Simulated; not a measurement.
# LaNbO4 (I4_1/a): other levels of theory at one geometry

One table from this session's results is given with a row withheld; the runs are named, their logs left out.

Computed with an electronic-structure code (DFT at several levels, plane waves, PAW, unless a step's input says otherwise).

2 further runs of the same task are left out: 2 that didn't finish.

### The structure to begin with

Symmetry: I4_1/a, No. 88, tetragonal system. The conventional cell has a = 5.432 Å, b = 5.432 Å, c = 11.740 Å, α = 90.00°, β = 90.00°, γ = 90.00°. Around La (site symmetry -4) lie 8 O at 2.52 to 2.53 Å. Around Nb (site symmetry -4) lie 4 O at 1.87 to 1.88 Å. O (site symmetry 1) has 1 Nb at 1.87 Å and 2 La at 2.52 to 2.53 Å as nearest neighbours.

As a file:

```
La Nb O
1.0
     3.83746   -5.86988   -0.13221
     3.83746    5.86988   -0.13221
    -3.70215    0.00000    3.97249
La Nb O
2 2 8
Direct
  0.62504 0.37496 0.75000
  0.37496 0.62504 0.25000
  0.12478 0.87522 0.75000
  0.87522 0.12478 0.25000
  0.36785 0.94800 0.66220
  0.05200 0.63215 0.83780
  0.63215 0.05200 0.33780
  0.94800 0.36785 0.16220
  0.28566 0.20581 0.15409
  0.79419 0.71434 0.34591
  0.71434 0.79419 0.84591
  0.20581 0.28566 0.65409
```

An earlier run at PBE left this cell at 14.435 Å³/atom and 0.00 GPa (6×6×6 mesh), mesh gap 4.15 eV.

Levels to run: PBE+SOC; r²SCAN; PBEsol; LDA. Hardware: 4 threads of Arm Neoverse V1, shared host.

Set-up of the first run:

Input file input.yaml:

```yaml
crystal:
  lattice:
    - [3.8374560232, -5.869884891, -0.132213634]
    - [3.8374560232, 5.869884891, -0.132213634]
    - [-3.7021523503, 0.0, 3.9724867364]
  atoms:
    - { symbol: La, position: [0.6250373608, 0.3749626392, 0.75] }
    - { symbol: La, position: [0.3749626392, 0.6250373608, 0.25] }
    - { symbol: Nb, position: [0.1247810228, 0.8752189772, 0.75] }
    - { symbol: Nb, position: [0.8752189772, 0.1247810228, 0.25] }
    - { symbol: O, position: [0.367853745, 0.9479973419, 0.6622007214] }
    - { symbol: O, position: [0.0520026581, 0.632146255, 0.8377992786] }
    - { symbol: O, position: [0.632146255, 0.0520026581, 0.3377992786] }
    - { symbol: O, position: [0.9479973419, 0.367853745, 0.1622007214] }
    - { symbol: O, position: [0.2856598023, 0.205809337, 0.1540922269] }
    - { symbol: O, position: [0.794190663, 0.7143401977, 0.3459077731] }
    - { symbol: O, position: [0.7143401977, 0.794190663, 0.8459077731] }
    - { symbol: O, position: [0.205809337, 0.2856598023, 0.6540922269] }
basis:
  ecutwfc: 420
  ecutrho_ratio: 4
kpoints:
  mp_grid: { grid: [6, 6, 6] }
hamiltonian:
  xc: pbe
scf:
  occupations: { method: gaussian, width: 0.05 }
output:
  forces: true
  stress: true
  eigenvalues: true
  populations: true
  hubbard: { sites: [{ species: La, l: f }] }
  dos: { projected: true, de: 0.02 }
  write_density: true
  write_potential: true
  elf: true
  volumetric_format: npy
magnetization:
  noncollinear: true
  spin_orbit: true
```

Command:

```bash
dft run input.yaml --threads 4 --pin off --max-ram 8192MiB --backend cpu --events-out ev --progress --plain --runs-dir out
```

Among the steps run: PBE+SOC; r²SCAN; PBEsol; LDA.

One of the session's tables, all rows but one given; the rest of the session is left out.

```
  level  gap on the mesh (eV)  pressure (GPa)
    PBE                  4.15             0.0
    LDA                     ?               ?
 PBEsol                  4.12            -5.1
PBE+SOC                  4.15             0.0
 r²SCAN                  4.62            -2.8
```

**Question.** Estimate the row for LDA.

As computed: gap on the mesh (eV): 4.09; pressure (GPa): -9.1. In the column «gap on the mesh (eV)» it is the lowest.

The pressure runs from -9.1 GPa (LDA) to 0.0 GPa (PBE); a negative pressure means that level wants a smaller cell, a positive one a larger cell. The gap is widest with r²SCAN (4.62 eV) and narrowest with LDA (4.09 eV). Total energies of different levels have different zeros and can't be compared.

Wall time of the runs with 12 atoms in the input: LDA single point, 17 s; PBEsol single point, 17 s; r2SCAN single point, 38 s; PBE single point, 69 s; PBE single point with spin-orbit coupling, 3.2 min. They ran on 4 threads of Arm Neoverse V1. This isn't a like-for-like benchmark. The machines were shared, so the times are rough. The program was a development build.
